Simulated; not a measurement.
**Calculated ¹³⁵Ba nuclear quadrupole resonance for BaCu2GeS4**

Cell: an entry of the Crystallography Open Database (COD), ions relaxed with PBE at fixed cell.

Space group P3_121 (No. 152); a = 6.2150, c = 15.5340 Å, γ = 120.00°.

```
site  Wyckoff  site symmetry       x       y       z
  Ba       3b            .2.  0.5647  0.9999  0.8333
  Cu       6c              1  0.9298  0.5767  0.9224
  Ge       3a            .2.  0.9998  0.7111  0.6666
 S13       6c              1  0.6657  0.7642  0.6687
 S19       6c              1  0.0438  0.5126  0.7813
```

One atom of each set is listed.

The numbers come from a DFT calculation (r2SCAN, plane waves and PAW, scalar-relativistic, 500 eV cutoff, Γ-centred 5×5×2 k-points, Fermi–Dirac smearing 0.02 eV).

¹³⁵Ba: I = 3/2, Q = 153.0 mb (year-2017 value). Static lattice, zero field.

Task: Predict the zero-field ¹³⁵Ba lines of each site.

Result: For I = 3/2 there is one line, ν = (|C_Q|/2)(1 + η²/3)^½.

| site | atoms | V_zz (10²¹ V/m²) | C_Q (MHz) | η | line frequencies (MHz) |
| --- | --- | --- | --- | --- | --- |
| Ba | 3 | 7.58 | 28.0 | 0.37 | 14.3 |

Task: And for ¹³⁷Ba (I = 3/2, Q = 236.0 mb) on Ba?

Result: C_Q scales with Q to 43.3 MHz, with lines at 22.1 MHz.

The largest force is 0.3 eV/Å, so the atoms aren't at the calculated equilibrium and relaxing them would move these values. Without spin–orbit coupling (the program notes it for Ba) the gradients can shift by some per cent, and by up to a factor of two, as the program warns.

Hardware: 1 thread of Intel Xeon Platinum 8259CL CPU @ 2.50GHz (Skylake/Cascade Lake) (x86_64; 32 cores open to the job, memory cap 3.0 GiB, no GPU), a shared host with a load of 0.7 a core. Wall time 4.7 min, CPU time 4.7 min, peak memory 2.4 GiB.
